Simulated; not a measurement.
## CCH3 on Ni(111), hcp start, 2x2 cell: photoemission fingerprints

What would XPS and UPS show for CCH3 on Ni(111), hcp start, 2x2 cell?

Main program and level: unnamed code; DFT, PBE, plane-wave PAW, scalar-relativistic; PAW set soft_1.

## (1) The structure

The cell holds 4 atoms: 4 Ni. Its edges and angles: a = 2.489 Å, b = 2.489 Å, c = 21.097 Å, α = 90.0°, β = 90.0°, γ = 60.0°. It derives from Ni. Vacuum lies along c.

## (2) The clean face

The clean face is the reference for what the added atoms change.

File input.yaml:

```yaml
crystal:
  lattice:
    - [2.4890158698, 0.0, 0.0]
    - [1.2445079349, 2.1555509736, 0.0]
    - [0.0, 0.0, 21.0968188426]
  atoms:
    - { symbol: Ni, position: [0.0, 0.0, 0.644496165], spin: 1.0 }
    - { symbol: Ni, position: [0.666666667, 0.666666667, 0.548165388], spin: 1.0 }
    - { symbol: Ni, position: [0.333333333, 0.333333333, 0.451834612], spin: 1.0 }
    - { symbol: Ni, position: [0.0, 0.0, 0.355503835], spin: 1.0 }
magnetization:
  spin_polarized: true
kpoints:
  mp_grid: { grid: [18, 18, 1] }
scf:
  occupations: { method: fermi_dirac, width: 0.05 }
  n_extra_bands: 12
hamiltonian:
  xc: pbe
  pseudopotentials: { kind: paw, paw: { folder: soft_1 } }
output:
  forces: true
  write_potential: true
  volumetric_format: []
  dos:
    projected: true
    de: 0.05
    e_range: [-30, 12]
    method: { smearing: { sigma: 0.1, scheme: gaussian } }
efield:
  axis: 3
  dipole_correction: true
relax:
  f_tol: 0.03
  max_steps: 50
  constraints: [{ sites: [2, 3] }]
```

On the command line:

```sh
$ dft run input.yaml --threads 8 --pin off --max-ram 40960MiB --backend cuda --events-out ev --progress --plain --runs-dir out
```

Numbers of over 12 decimals in the logs are rounded to 6 here.

The log of the run:

```text
The last accepted step is kept in <dir> (removed where the run ends without a failure and the disk answers)
scf.n_extra_bands = 12 over 36 filled bands (N_el = 72.0): the run solves 48 bands
Engine: dft, aarch64-unknown-linux-gnu
Pseudopotentials: kind: paw
Pseudopotential: Ni, paw, valence charge 18, recommended cutoff 420 eV (normal), soft_1/Ni.paw
Functional definition: PBE
  parameter kappa = 0.804
  parameter beta = 0.066725
  exchange = pbe_x(kappa = kappa, mu = beta*pi^2/3)
  correlation = pbe_c(beta = beta)
[...]
Crystal: 4 atoms, lattice volume = 113.189 Å³
Basis set: ecut = 420 eV, 2105 PW (Γ), exchange–correlation on 36×36×288 points (8 copies of the dense FFT grid, shifted against one another)
Bands: 48, of which v1, the nominal top of the filled ones, is band 36 counted from 1 (35 counted from 0)
Symmetry: 6 space group operations
k-points: 37 of 324 (time reversal used)
Non-local potential: Ni, projectors of the file, l = 0: 3, l = 1: 2, l = 2: 3, l = 3: 1
PAW form: soft (Blöchl's): semilocal exchange-correlation on the pseudo side does not see the compensation charge
PAW one-centre angular grid: Ni, 590 points (default); XC on 64 Gauss nodes
Initial density: superposition of atomic densities (neutral atoms: chi_scale 0, normalization atom)
Starting moments: Σ|m| = 4 μB on 4 of 4 sites
Initial wavefunctions: pseudopotential atomic-orbital guess
[...]
Functional: x = pbe(κ = 0.804, μ = 0.219515), c = pbe(β = 0.066725)
SCF iter   1: F=—  HF=-23354.571163 eV  |F-HF|=—  |Δ(HF+E_count)|=         —  Δρ=2.79e-2 (↑1.26e-2 ↓2.79e-2)  dr2=3.03e0  dr2_m=9.16e-2  M=3.631 μB ∫|m|=3.875 μB  β_m=1.00  ethr=3.10e-3  p=0.000 e·Å  D=1.33e-13 V/Å  ΔV_dip=-0.00 eV  dr2_dipole=2.00e-7  V_vac-E_F(+/−)=7.26/7.26 eV  ⟨swp⟩=9.6  Hψ=18000  notcnv=0  defer=70
Mixer restart at iter 1: flushing history
efield: sawtooth ramp at fractional position 0.9500 (placed from the atoms, in the widest stretch of the axis that holds none; the zero of the levels goes with the place), width 0.1000; the density the first Hamiltonian is built on has a dipole p = 0.000 e·Å; the dipole correction subtracts the counter field D = 1.33e-13 V/Å, which shifts the + side's vacuum level by -0.00 eV against the − side's; the planar-averaged density in the ramp window peaks in size at 1.0e-5 e/Å³
preconditioner: auto → LDOS  [metal: Δε(μ)=0.006 eV  Ē_g=8.998 eV  σ=0.050 eV  W_gap=0.03  n_scr=16 (ndim 8)  ℏωp=22.1 eV  f_vac=0.554  D(μ)=7.14/eV (n_scr^D=88)]
spin=Collinear: LDOS preconditioning applied to the charge; magnetization (m = ρ↑ − ρ↓) channel mixes plain (no charge-response kernel on spin).
SCF iter   2: F=—  HF=-23354.998548 eV  |F-HF|=—  |Δ(HF+E_count)|=   4.27e-1  Δρ=8.58e-3 (↑6.88e-3 ↓8.58e-3)  dr2=3.21e-1  dr2_m=5.56e-3  M=3.396 μB ∫|m|=3.847 μB  β_m=0.32  ethr=3.10e-3  p=0.000 e·Å  D=1.71e-5 V/Å  ΔV_dip=-0.00 eV  dr2_dipole=4.11e-8  V_vac-E_F(+/−)=6.36/6.36 eV  ⟨swp⟩=2.8  Hψ=6038  notcnv=0  defer=246
density mixer auto → msr1: a metal under ldos (density of states about μ 3.34 of a free-electron gas's, 16 screened modes)
SCF iter   3: F=—  HF=-23356.140634 eV  |F-HF|=—  |Δ(HF+E_count)|=    1.14e0  Δρ=6.70e-3 (↑4.45e-3 ↓6.70e-3)  dr2=7.53e-2  dr2_m=1.87e-2  M=3.272 μB ∫|m|=3.761 μB  β_m=0.45  ethr=4.45e-4  p=0.000 e·Å  D=6.30e-6 V/Å  ΔV_dip=-0.00 eV  dr2_dipole=3.32e-9  V_vac-E_F(+/−)=5.88/5.88 eV  ⟨swp⟩=3.2  Hψ=6114  notcnv=0  defer=238
[...]
SCF iter  11: F=-23357.627109 eV  HF=-23357.627113 eV  |F-HF|=4.47e-6  |Δ(HF+E_count)|=   3.13e-7  Δρ=4.28e-5 (↑1.90e-5 ↓4.28e-5)  dr2=4.22e-6  dr2_m=2.15e-7  M=2.716 μB ∫|m|=3.132 μB  ethr=3.51e-9  p=0.000 e·Å  D=7.98e-6 V/Å  ΔV_dip=-0.00 eV  dr2_dipole=7.12e-7  V_vac-E_F(+/−)=5.07/5.07 eV  ⟨swp⟩=15.6  Hψ=36996  notcnv=0
SCF 1 converged in 11 iterations: F = -23357.627109 eV  dr2 = 4.22e-6
  Residual-converged pass: ⟨swp⟩=1.0  Hψ=3854  notcnv=0  max |occ|·‖R‖ = 7.1e-9 eV (tolerance 1.0e-8 eV)  dr2=4.22e-6  dr2_m=2.15e-7  dr2_onsite=7.35e-7  max |Δocc| = 6.4e-12
  greatest PAW one-centre occupation: 1.001 electrons in one spin orbital (limit 2), on the Ni atom at site 0 (counted from 0), in its partial waves of l = 1
relax step   1: F+E_penalty+E_count = -23357.62710859 eV  Δ(F+E_penalty+E_count) = +0.000e0 eV  max|allowed force component| = 1.554e-1 eV/Å  Δτ_max = 0.0000 Å  (11 SCF iters, dr2 threshold 2.25e-5 eV, accepted)
[...]
SCF 2 converged in 9 iterations: F = -23357.628782 eV  dr2 = 7.13e-8
[...]
relax step   2: F+E_penalty+E_count = -23357.62878155 eV  Δ(F+E_penalty+E_count) = -1.673e-3 eV  max|allowed force component| = 9.144e-2 eV/Å  Δτ_max = 0.0163 Å  (9 SCF iters, dr2 threshold 1.51e-6 eV, accepted)
[...]
SCF 3 converged in 12 iterations: F = -23357.629607 eV  dr2 = 2.14e-8
relax step   3: F+E_penalty+E_count = -23357.62960685 eV  Δ(F+E_penalty+E_count) = -8.253e-4 eV  max|allowed force component| = 2.902e-3 eV/Å  Δτ_max = 0.0219 Å  (12 SCF iters, accepted)
[...]
SCF converged after 12 iterations
Magnetization: 2.7147 μB (37.3573 up, 34.6427 down)
Absolute magnetization: 3.1316 μB (∫|ρ↑−ρ↓|, with the PAW one-centre terms)
Spin contamination: 0.0418 ħ² per cell (⟨S²⟩ above its minimum at these occupations)
Per-site moments (μB) at R_I (Å): [(0.719544, 1.017181), (0.724323, 1.017181), (0.724306, 1.023419), (0.719860, 1.026719)]
Free energy (F): -23357.629607 eV
Harris-Foulkes:  -23357.629607 eV  (|F-HF|=2.34e-8)
Internal energy: -23357.569079 eV  (E = F + TS)
E sigma→0 (E₀):  -23357.599343 eV
Entropy (-TS):   -0.060528 eV (-15.132 meV/atom)
Fermi energy:    3.844833 eV
Dipole field:    D = 0.000302 V/Å  (p = 0.000189 e·Å, saw-weighted, corrected)
Work function:   Φ+ = 5.0676 eV   Φ− = 5.0740 eV
Levels:          The Fermi level and band energies are counted from a zero that moves with the ramp; work functions are not
--- Per-component energies (eV) ---
  E_band       = -2159.357081
  E_kinetic    = 1353.812672
  E_local      = -131508.980328  (includes V_loc(G=0)·N_el)
  E_nonlocal   = -467.178717
  E_hartree    = 65720.120849
  E_xc         = -448.642948
  E_vxc        = -578.588010  (∫ρ·V_xc dr)
  E_paw        = -6628.450852  (= ΣΔE_a)
  E_vpaw       = -2398.684773  (= ΣTr[D̂ρ^β])
  E_aug_tail   = 0.003966  (compensation charges beyond the density's cutoff)
  E_efield     = 0.000000  (sawtooth field / dipole correction)
  E_vefield    = 0.000261  (∫n·V_field dr)
  E_ewald      = 48621.746278
  E_smearing   = -0.060528  (= −TS)
  E_closure    = -0.000000  (closes the sum)
  Σ components = -23357.629607   (vs F -23357.629607, Δ=0.00e0)
--- Forces (eV/Å), atoms counted from 1 ---
  atom   1  Ni     0.00000000    -0.00000000     0.00290186
  atom   2  Ni     0.00000000    -0.00000000    -0.00161086
  atom   3  Ni    -0.00000000     0.00000000    -0.15266002
  atom   4  Ni     0.00000000     0.00000000     0.15139861
  max |Σ_I F_I| component: 2.96e-5 eV/Å
--- Band table (eV; the first three rows and the last of 74) ---
  k-point 0 ↑: bands = [... 32 lower, 2.5200, 2.6688, 2.6688, 3.0534, 3.0534, 3.1642, 3.2007, 3.2007, ... 8 higher]
  k-point 1 ↑: bands = [... 32 lower, 2.4900, 2.6785, 2.6797, 2.7783, 2.9408, 3.0519, 3.2023, 3.5769, ... 8 higher]
  k-point 2 ↑: bands = [... 32 lower, 2.4145, 2.4351, 2.5954, 2.6922, 2.9534, 3.0482, 3.2064, 4.1033, ... 8 higher]
  k-point 36 ↓: bands = [... 32 lower, 3.7931, 3.9170, 3.9177, 3.9414, 8.8603, 9.1038, 9.1186, 9.8864, ... 8 higher]
--- Relaxed structure (3 steps of the walk, 3 accepted, 0 SCFs on fresh bases) ---
  F+E_penalty+E_count = -23357.62960685 eV   max|allowed force component| = 2.902e-3 eV/Å
  atoms:
    - { symbol: Ni, position: [-1.7035702258969523e-18, 0, 0.642686] }
    - { symbol: Ni, position: [0.666667, 0.666667, 0.547701] }
    - { symbol: Ni, position: [0.333333, 0.333333, 0.451835] }
    - { symbol: Ni, position: [0.0, 0.0, 0.355504] }
```

The job ended after 6 s (1 × NVIDIA GB200 with 8 threads of Arm Neoverse V2, shared host; peak memory 1.2 GiB).

Relaxation path:

```tsv
step	energy less that of the first step (eV)	largest force component (eV/Å)
1	0.0000	0.1554
2	-0.0017	0.0914
3	-0.0025	0.0029
```

Forces are held to the 6 operations that the run works with; a distortion that breaks them can't arise in this run.

The atoms that moved most (Å):

```tsv
atom	dx	dy	dz	length
Ni1	0.000	0.000	-0.038	0.038
Ni2	0.000	0.000	-0.010	0.010
```

The relaxed structure:

```cif
data_structure
_symmetry_space_group_name_H-M 'P 1'
_symmetry_Int_Tables_number 1
_cell_length_a 2.4890
_cell_length_b 2.4890
_cell_length_c 21.0968
_cell_angle_alpha 90.000
_cell_angle_beta 90.000
_cell_angle_gamma 60.000
_cell_volume 113.19
loop_
_atom_site_label
_atom_site_type_symbol
_atom_site_fract_x
_atom_site_fract_y
_atom_site_fract_z
_atom_site_occupancy
Ni1 Ni 0.00000 0.00000 0.64269 1
Ni2 Ni 0.66667 0.66667 0.54770 1
Ni3 Ni 0.33333 0.33333 0.45183 1
Ni4 Ni 0.00000 0.00000 0.35550 1
```

This step gave:

| Quantity | Value |
| --- | --- |
| free energy | -23357.6296 eV |
| energy at zero smearing | -23357.5993 eV |
| smearing term TS | 0.06053 eV |
| Fermi energy | 3.845 eV |
| magnetization | 2.715 μB |
| absolute magnetization | 3.132 μB |
| site moments | 0.7195, 0.7243, 0.7243, 0.7199 μB |
| symmetry operations | 6 |
| zero of energy | Fermi level |
| share of occupied states in no projected shell | 0.0218 of the occupied states in the window |
| DOS at the Fermi level | 7.460 states/eV/cell |
| work function, upper face | 5.066 eV |
| work function, lower face | 5.075 eV |

The DOS has structure finer than the step of the table below, so its rows give means over 1 eV, whole bins alone (the curve runs from -10.4 to 10.8 eV). Peaks (eV: height): total -2.1: 11.8, -1.6: 14.4, -0.7: 13.7, 0.1: 7.82; Ni 3d -2.1: 11.1, -1.6: 13.7, -0.7: 13.3, 0.1: 7.44; Ni 4s -6.1: 0.888, -4.6: 1.05, -4.1: 1.05, 7.0: 0.858; Ni 4p* 7.5: 2.24, 8.0: 2.13, 9.1: 2.89, 10.0: 2.50.

* holds the states left over by the projection beside any projected weight of its own. DOS against E, zero at the Fermi level; means over each step; values in states/eV/cell:

```tsv
E (eV)	total	Ni 3d	Ni 4s	Ni 4p*
-9	0.0381	7.5e-5	0.0377	3.4e-4
-8	0.209	0.00183	0.205	0.00310
-7	0.462	0.0194	0.431	0.0118
-6	0.554	0.0704	0.465	0.0178
-5	1.48	0.646	0.793	0.0448
-4	4.42	3.57	0.737	0.113
-3	6.69	6.25	0.232	0.208
-2	10.8	10.2	0.346	0.280
-1	11.9	11.4	0.303	0.201
0	6.41	5.93	0.362	0.120
1	1.45	0.712	0.480	0.258
2	1.33	0.390	0.505	0.435
3	1.22	0.229	0.413	0.575
4	1.08	0.136	0.245	0.701
5	0.932	0.0589	0.0912	0.782
6	1.21	0.0586	0.223	0.924
7	2.27	0.0975	0.615	1.55
8	2.21	0.0617	0.324	1.82
9	2.03	0.0384	0.217	1.78
10	2.42	0.0349	0.192	2.19
```

From the Fermi level. Planar mean, electrostatic potential against z:

```tsv
z (Å)	planar mean, electrostatic potential (eV)
0.0	5.07
0.5	5.07
1.0	5.07
1.5	5.08
2.0	5.07
2.5	5.07
3.0	5.07
3.5	5.07
4.0	5.07
4.5	5.06
5.0	5.01
5.5	4.82
6.0	4.14
6.5	1.45
7.0	-7.72
7.5	-8.33
8.0	-7.72
8.5	-0.301
9.0	-7.57
9.5	-8.50
10.0	-8.32
10.5	-0.811
11.0	-7.37
11.5	-8.56
12.0	-8.65
12.5	-0.995
13.0	-7.05
13.5	-8.37
14.0	-8.25
14.5	0.842
15.0	3.96
15.5	4.77
16.0	4.99
16.5	5.04
17.0	5.06
17.5	5.06
18.0	5.07
18.5	5.07
19.0	5.07
19.5	5.07
20.0	5.07
20.5	5.07
```

Recipe: projected DOS times atomic cross section and asymmetry factor (unpolarised light, 54.7° from the beam), occupied states only, Fermi edge at 300 K, a Lorentzian width of 0.05 eV growing by 0 eV per eV of binding energy, and a resolution of 0.3 eV. Each atom is damped by exp[−depth/(λ cos θ)], θ = 30° from the normal, λ from the universal curve. Curves are cut 10 eV under the photon energy, above any shell that the free atom's threshold puts out of reach, or at the lower edge of the window: 10.4 eV at 21.2 eV, 10.4 eV at 40.8 eV, 10.4 eV at 900 eV, 10.4 eV at 1486.7 eV and 10.4 eV at 8047.8 eV. Matrix elements of the solid and inelastic losses aren't modelled, nor non-dipole terms, which matter above 3 keV.

Share of each shell in the spectrum's area (%), by photon energy:

```tsv
shell	21.2 eV	40.8 eV	900 eV	1486.7 eV	8047.8 eV
Ni 4s	0.6	0.5	2.5	5.3	53.5
Ni 3d	98.9	99.4	97.3	94.4	45.5
```

Cross sections used, in Mb an electron:

```tsv
shell	21.2 eV	40.8 eV	900 eV	1486.7 eV	8047.8 eV
Ni 4s	0.034	0.053	9.2e-4	3.6e-4	9.4e-6
Ni 3d	0.56	1.1	0.0038	6.8e-4	8.4e-7
```

This run is spin-polarised, with a net moment of 2.71 μB a cell. At the Fermi level the DOS is 7.46 states/eV a cell, and on the broadened curves Ni 3d holds 94 % of the total there.

[end of part 1 of 5]

[Logs are printed without paths, hosts, clocks, repeated set-up lines and the standing remarks that a program may print on its own settings, such as how far it seeks lower states.]

[Hosts, paths, dates, database ids (printed as entryN), source tags and the programs' standing remarks are cut or masked in the printed files.]

[Maps of the electrostatic potential energy from the program leave out the sawtooth potential of an applied field or a dipole correction, so their vacuum need not be flat; work functions include it.]
